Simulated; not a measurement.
**What DFT gives for In5Co**

```
In Co
1.0
     4.50406    0.00012    0.00048
     0.00012    4.50431    0.00005
     0.00078    0.00009    7.34271
In Co
5 1
Direct
  0.52317 0.54193 0.99965
  0.50656 0.00076 0.29179
  0.99813 0.50054 0.28833
  0.50984 0.98455 0.69473
  0.96646 0.47679 0.69473
  0.99677 0.96555 0.51035
```

Level: r2SCAN, no spin polarisation; 500 eV; 4×4×3 (shifted by 0.5, 0.5, 0 steps) mesh; fermi-dirac occupations (width 0.1 eV); the program, fixed geometry.

(1) Metal or insulator?

(2) What is the formation energy?

(3) Give the Bader charges.

(4) Which atom feels the largest force, and which way?

Origin: a cell with a point defect, so it need not be a known compound. Caveats: no spin polarisation, so a magnetic state may lie lower; the k mesh is coarse if the cell is a metal.

Results:

(1) It is a metal, with about 3.5 states/eV a cell as the mean within 0.25 eV of the Fermi level, mostly Co d (43 %) and In p (42 %).

(2) 0.09 eV an atom against the elements' usual phases (free molecules for gases, crystals otherwise, with no correction for O₂ or N₂), so at this geometry it isn't bound against them. Relaxing would lower it.

(3) Bader charges in e: In -0.13 to +0.18, Co -0.49. In the mean In gives up most and Co takes most.

(4) The largest is on Co6: 0.75 eV/Å, components (0.31, 0.54, -0.43). It makes 129° with the line to a nearest neighbour, In4 at 2.58 Å.

The run behind this (6 atoms in its input) took 61 s of wall time on 2 threads (processor not recorded). The program was a development build.
